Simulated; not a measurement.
**Sb started on a Si site in diamond Si, 64 atoms, charge 0**

The calculation used DFT, PBEsol, PAW, plane waves.

Command:

```sh
dft run in.yaml --threads 8 --pin off --max-ram 118750MiB --runs-dir r --events-out ev --progress --plain --backend cuda --devices 0, --max-vram 170GiB
```

The input less its lattice and atoms (starting moments on atoms near the defect: 1 μB in all):

```yaml
crystal:
  symmetry: { detect: false }
kpoints:
  mp_grid: { grid: [1, 1, 1], shift: [0.25, 0.25, 0.25] }
hamiltonian:
  xc: pbesol
magnetization:
  spin_polarized: true
scf:
  occupations: { method: fermi_dirac, width: 0.01 }
relax:
  f_tol: 0.03
  max_steps: 80
  escape_saddle: false
  adjacent_minimum: "off"
output:
  forces: true
  eigenvalues: true
  populations: true
```

Start:

```xyz
64
Lattice="10.8656 0.0000 0.0000 0.0000 10.8656 0.0000 0.0000 0.0000 10.8656" Properties=species:S:1:pos:R:3 pbc="T T T"
Si    0.0019   10.8275    0.0074
Si    0.0220    0.0002    5.4395
Si   10.8402    5.4745    0.0356
Si   10.8452    5.4347    5.4230
Si    5.4571    0.0299   10.8466
Si    5.4288    0.0123    5.3892
Si    5.4553    5.4567    0.0072
Si    1.3886    1.3480    1.3695
Si    1.3770    1.3117    6.7673
Si    1.3396    6.7843    1.3383
Si    1.3660    6.7934    6.8084
Si    6.7585    1.3697    1.3106
Si    6.8384    1.3323    6.7946
Si    6.7760    6.7717    1.3594
Si    6.7875    6.7800    6.7918
Si    2.7316    2.7221   10.8574
Si    2.7270    2.7193    5.3878
Si    2.7129    8.1918    0.0255
Si    2.7107    8.1629    5.4093
Si    8.1469    2.7149   10.8653
Si    8.1742    2.7171    5.4479
Si    8.1527    8.1620   10.8607
Si    8.1407    8.1846    5.4317
Si    4.0283    4.0666    1.3672
Si    4.0386    4.0555    6.8116
Si    4.0629    9.5275    1.3499
Si    4.0678    9.4930    6.7583
Si    9.5041    4.0531    1.3223
Si    9.4958    4.0854    6.7925
Si    9.4961    9.4909    1.3885
Si    9.5142    9.5390    6.8231
Si    2.7358    0.0070    2.7333
Si    2.6811   10.8430    8.1672
Si    2.7218    5.4487    2.7022
Si    2.7205    5.4236    8.1158
Si    8.1723   10.8553    2.7353
Si    8.0994    0.0304    8.1265
Si    8.1823    5.4223    2.7520
Si    8.1803    5.4426    8.1784
Si    4.0891    1.3445    4.0824
Si    4.0629    1.3522    9.5364
Si    4.0871    6.7568    4.0937
Si    4.0615    6.7910    9.4966
Si    9.5137    1.3255    4.0411
Si    9.5285    1.3912    9.4729
Si    9.4950    6.7924    4.0948
Si    9.5047    6.7838    9.5077
Si   10.8649    2.7405    2.7208
Si   10.8436    2.6990    8.1512
Si    0.0312    8.1261    2.7259
Si    0.0202    8.1528    8.1474
Si    5.4647    2.7037    2.7123
Si    5.4253    2.6967    8.1710
Si    5.4037    8.1430    2.7226
Si    5.4384    8.1272    8.1563
Si    1.3614    4.0647    4.0924
Si    1.3278    4.0609    9.5025
Si    1.3644    9.5079    4.0771
Si    1.3939    9.4941    9.5387
Si    6.8101    4.1043    4.0571
Si    6.7646    4.0751    9.5317
Si    6.7788    9.4760    4.0615
Si    6.7700    9.4787    9.5073
Sb    5.4503    5.4298    5.4312
```

Steps:

```csv
step,energy less the first (eV),largest force component (eV/Å)
start,0.000,2.235
1,-1.724,0.345
2,-1.813,0.153
3,-1.816,0.134
4,-1.821,0.015
```

A structure on the way, about -1.72 eV from the start:

```xyz
64
Lattice="10.8656 0.0000 0.0000 0.0000 10.8656 0.0000 0.0000 0.0000 10.8656" Properties=species:S:1:pos:R:3 pbc="T T T"
Si   10.8614   10.8565    0.0011
Si    0.0052    0.0010    5.4290
Si   10.8554    5.4435    0.0094
Si   10.8565    5.4324    5.4367
Si    5.4357    0.0077   10.8595
Si    5.4304    0.0033    5.4203
Si    5.4353    5.4390    0.0069
Si    1.3679    1.3525    1.3578
Si    1.3577    1.3323    6.7943
Si    1.3450    6.8003    1.3452
Si    1.3513    6.7966    6.8011
Si    6.8021    1.3464    1.3337
Si    6.8133    1.3376    6.7957
Si    6.7920    6.7815    1.3497
Si    6.9017    6.8922    6.9018
Si    2.7158    2.7091   10.8599
Si    2.6918    2.6826    5.3955
Si    2.7130    8.1692    0.0024
Si    2.6860    8.1793    5.4444
Si    8.1550    2.7111   10.8566
Si    8.1904    2.6823    5.4554
Si    8.1511    8.1590    0.0028
Si    8.1778    8.1943    5.4159
Si    4.0552    4.0679    1.3484
Si    3.9581    3.9625    6.9017
Si    4.0614    9.5232    1.3574
Si    4.0704    9.5168    6.7861
Si    9.5124    4.0562    1.3440
Si    9.5168    4.0722    6.7989
Si    9.5085    9.5072    1.3675
Si    9.5234    9.5327    6.8203
Si    2.7173    0.0099    2.7177
Si    2.6993   10.8516    8.1574
Si    2.6837    5.4113    2.6801
Si    2.6833    5.4428    8.1649
Si    8.1602   10.8605    2.7143
Si    8.1342    0.0136    8.1441
Si    8.1936    5.4484    2.6994
Si    8.1909    5.4112    8.1912
Si    4.0886    1.3430    4.0755
Si    4.0613    1.3472    9.5212
Si    3.9744    6.8765    3.9830
Si    4.0674    6.7897    9.5175
Si    9.5163    1.3414    4.0511
Si    9.5188    1.3629    9.4990
Si    9.5173    6.7950    4.0859
Si    9.5123    6.8036    9.5182
Si    0.0049    2.7122    2.7052
Si   10.8550    2.6972    8.1499
Si    0.0056    8.1436    2.7156
Si    0.0093    8.1503    8.1570
Si    5.4257    2.6811    2.6780
Si    5.4466    2.6743    8.1798
Si    5.4413    8.1662    2.6857
Si    5.4089    8.1687    8.1781
Si    1.3425    4.0694    4.0807
Si    1.3393    4.0574    9.5113
Si    1.3567    9.5152    4.0671
Si    1.3655    9.5094    9.5260
Si    6.9090    3.9779    3.9702
Si    6.7818    4.0751    9.5268
Si    6.7900    9.5092    4.0650
Si    6.7957    9.5093    9.5127
Sb    5.4417    5.4302    5.4357
```

End:

```
Si Sb
1.0
    10.86558    0.00000    0.00000
     0.00000   10.86558    0.00000
     0.00000    0.00000   10.86558
Si Sb
63 1
Direct
  0.99973 0.99954 0.99977
  0.99959 0.99938 0.49961
  0.99959 0.49939 0.99970
  0.99999 0.49972 0.50000
  0.49957 0.99938 0.99972
  0.49992 0.99979 0.50000
  0.49993 0.49971 0.00006
  0.12538 0.12509 0.12529
  0.12434 0.12404 0.62556
  0.12438 0.62536 0.12430
  0.12513 0.62528 0.62544
  0.62568 0.12407 0.12427
  0.62557 0.12484 0.62544
  0.62559 0.62530 0.12497
  0.63676 0.63646 0.63668
  0.24971 0.24949 0.99931
  0.24721 0.24700 0.49763
  0.24993 0.74983 0.99956
  0.24753 0.75277 0.50080
  0.75005 0.24974 0.99956
  0.75301 0.24728 0.50080
  0.75034 0.75012 0.99979
  0.75304 0.75283 0.49832
  0.37485 0.37463 0.12430
  0.36388 0.36364 0.63604
  0.37474 0.87559 0.12436
  0.37523 0.87552 0.62538
  0.87584 0.37454 0.12434
  0.87577 0.37499 0.62537
  0.87511 0.87485 0.12549
  0.87620 0.87596 0.62620
  0.24969 0.99915 0.24973
  0.24987 0.99934 0.75007
  0.24721 0.49746 0.24723
  0.24746 0.50066 0.75300
  0.75006 0.99934 0.24990
  0.75028 0.99964 0.75031
  0.75290 0.50070 0.24757
  0.75308 0.49817 0.75308
  0.37496 0.12408 0.37489
  0.37476 0.12398 0.87591
  0.36394 0.63571 0.36393
  0.37531 0.62511 0.87575
  0.87591 0.12402 0.37471
  0.87510 0.12527 0.87509
  0.87582 0.62512 0.37526
  0.87625 0.62591 0.87622
  0.99940 0.24944 0.24965
  0.99962 0.24964 0.75001
  0.99964 0.74979 0.24985
  0.99989 0.75001 0.75025
  0.49774 0.24694 0.24714
  0.50089 0.24719 0.75295
  0.50095 0.75263 0.24751
  0.49845 0.75282 0.75303
  0.12423 0.37470 0.37489
  0.12419 0.37453 0.87592
  0.12422 0.87565 0.37474
  0.12542 0.87484 0.87511
  0.63593 0.36369 0.36394
  0.62528 0.37506 0.87575
  0.62529 0.87556 0.37526
  0.62611 0.87602 0.87625
  0.50001 0.49983 0.49998
```

The calculation finished and met its thresholds.

Time: 5.1 s of wall time on one NVIDIA GB200 with 8 processor threads, on a host shared with other runs; peak host memory 1.8 GiB.

(1) How much energy did the relaxation gain, and which atom moved most?

The moment started at 1 μB and ended at 1.0 μB; no other spin state is shown. The one k point has no symmetry partners, which can distort the end along one axis.

Results:

(1) 1.82 eV in 4 steps, from a start with small random displacements; atom 42 (Si) moved 0.24 Å, the median atom 0.04 Å (drift of the whole cell removed).
